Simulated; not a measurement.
All numbers below come from DFT PBE, scalar-relativistic, plane waves, PAW. All cells share a 420 eV cutoff and Γ-centred k meshes spaced at most about 0.3 Å⁻¹ (about 0.25 or finer for metals, 2π included). No spin polarisation.

Each guess is relaxed in cell and atoms at zero pressure, on a coarse mesh first where it starts far from rest and then on a converged one. The steps can't lower the symmetry of the start, but it can rise. Energies are static (0 K, no zero-point motion).

Two unrelaxed guesses for Sn2Ge3Se5:

A.

Space group I4/mmm (No. 139). a = 4.164 Å, b = 4.164 Å, c = 29.445 Å, α = 90.00°, β = 90.00°, γ = 90.00°
```json
{"atom": "Sn", "site": "4e", "symmetry": "4mm", "x": "0.0000", "y": "0.0000", "z": "0.4000"}
{"atom": "Ge", "site": "4e", "symmetry": "4mm", "x": "0.5000", "y": "0.5000", "z": "0.3000"}
{"atom": "Ge", "site": "2a", "symmetry": "4/mmm", "x": "0.0000", "y": "0.0000", "z": "0.0000"}
{"atom": "Se", "site": "4e", "symmetry": "4mm", "x": "0.5000", "y": "0.5000", "z": "0.4000"}
{"atom": "Se", "site": "2b", "symmetry": "4/mmm", "x": "0.5000", "y": "0.5000", "z": "0.0000"}
{"atom": "Se", "site": "4e", "symmetry": "4mm", "x": "0.5000", "y": "0.5000", "z": "0.2000"}
```

B.

Space group R-3m:H (No. 166). a = 4.164 Å, b = 4.164 Å, c = 50.999 Å, α = 90.00°, β = 90.00°, γ = 120.00°
```tsv
atom	site	symmetry	x	y	z
Sn	6c	3m	0.3333	0.6667	0.7667
Ge	6c	3m	0.3333	0.6667	0.9667
Ge	3b	-3m	0.6667	0.3333	0.8333
Se	3a	-3m	0.0000	0.0000	0.0000
Se	6c	3m	0.6667	0.3333	0.7333
Se	6c	3m	0.0000	0.0000	0.8000
```

Question: Which guess leads to the lower structure, and by how much?

Answer: B ends lower, by 13 meV/atom. A: I4/mmm at 25.5 Å³/atom → I4/mmm at 25.3 Å³/atom; B: R-3m at 25.5 Å³/atom → R-3m at 24.7 Å³/atom. Counting Ge or Se atoms around Sn (for each partner element, those within 1.25 times its shortest distance or 1.15 times the sum of covalent radii, where it is the nearest in units of that sum or under 1.3), the end of A and the end of B both have Sn 6. End of A. Conventional cell: a = 4.136 Å, c = 29.560 Å. Sn has 5 Se at 2.90–2.93 Å and 1 Se at 3.17 Å; Ge on a site of symmetry 4mm is surrounded by 1 Se at 2.62 Å, 4 Se at 2.92 Å and 1 Se at 3.26 Å; Se on a site of symmetry 4mm has 1 Ge at 2.62 Å, 4 Ge at 2.92 Å and 1 Sn at 3.17 Å; 3 more sites not described. End of B. Conventional cell: a = 4.112 Å, c = 50.591 Å. Sn is surrounded by 6 Se at 3.00 Å; around Ge on a site of symmetry 3m lie 6 Se at 2.86 Å; Se on a site of symmetry -3m is surrounded by 6 Ge at 2.86 Å; 3 more sites not described.

Ends held by symmetry can be saddle points. For metals, differences of a few meV/atom aren't resolved.
